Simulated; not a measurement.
Theory: DFT PBE, scalar-relativistic, plane waves, PAW. All cells share a 420 eV cutoff and Γ-centred k meshes spaced at most about 0.3 Å⁻¹ (about 0.25 or finer for metals, 2π included). No spin polarisation.

Temperature and zero-point effects are left out.

Task: Order these relaxed structures of Ta3SiC2 by energy, lowest first, with the energy over the lowest of them.
1.

```
CELL_PARAMETERS angstrom
2.24599 -7.17850 0.00000
2.24599 7.17850 0.00000
0.00000 0.00000 2.99701
ATOMIC_POSITIONS crystal
Ta 0.18188 0.81812 0.00000
Ta 0.81812 0.18188 0.00000
Ta 0.00000 0.00000 0.50000
Si 0.50000 0.50000 0.00000
C 0.00000 0.50000 0.50000
C 0.50000 0.00000 0.50000
```

2.

```
CELL_PARAMETERS angstrom
2.82472 0.00000 0.00000
0.00000 2.82472 0.00000
0.00000 0.00000 9.43085
ATOMIC_POSITIONS crystal
Ta 0.50000 0.50000 0.21476
Ta 0.50000 0.50000 0.50000
Ta 0.50000 0.50000 0.78524
Si 0.00000 0.00000 0.00000
C 0.00000 0.00000 0.34503
C 0.00000 0.00000 0.65497
```

3.

```
CELL_PARAMETERS angstrom
5.73040 0.00000 0.00000
-2.86520 4.96267 0.00000
0.00000 0.00000 3.00047
ATOMIC_POSITIONS crystal
Ta 0.50000 0.00000 0.50000
Ta 0.50000 0.50000 0.50000
Ta 0.00000 0.50000 0.50000
Si 0.00000 0.00000 0.00000
C 0.33333 0.66667 0.00000
C 0.66667 0.33333 0.00000
```

Result: 3 (0 meV/atom), 2 (17 meV/atom), 1 (104 meV/atom). Forms: cell 3 P6/mmm; cell 2 P4/mmm; cell 1 Cmmm. Counting C or Si atoms around Ta (for each partner element, those within 1.25 times its shortest distance or 1.15 times the sum of covalent radii, where it is the nearest in units of that sum or under 1.3; a plus sign parts groups by distance over the sum of covalent radii; a slash parts the counts of unlike sites): cell 3 has Ta 4+4; cell 2 has Ta 8; cell 1 has Ta 4/4+2. All come from invented guesses. The lowest form computed isn't among them: it has space group P-3m1 (No. 164), 13.1 Å³/atom and lies 0.60 eV/atom below the best shown. Even the lowest of the cells shown lies +0.15 eV/atom against the elements.

The k mesh leaves some 4 meV/atom of noise in the energy of each metallic cell. Spin–orbit coupling, which can matter for Ta, is left out. Cells relaxed within their symmetry can be saddle points. Some types were kept out of the candidates beforehand, so the set may lack a known form.
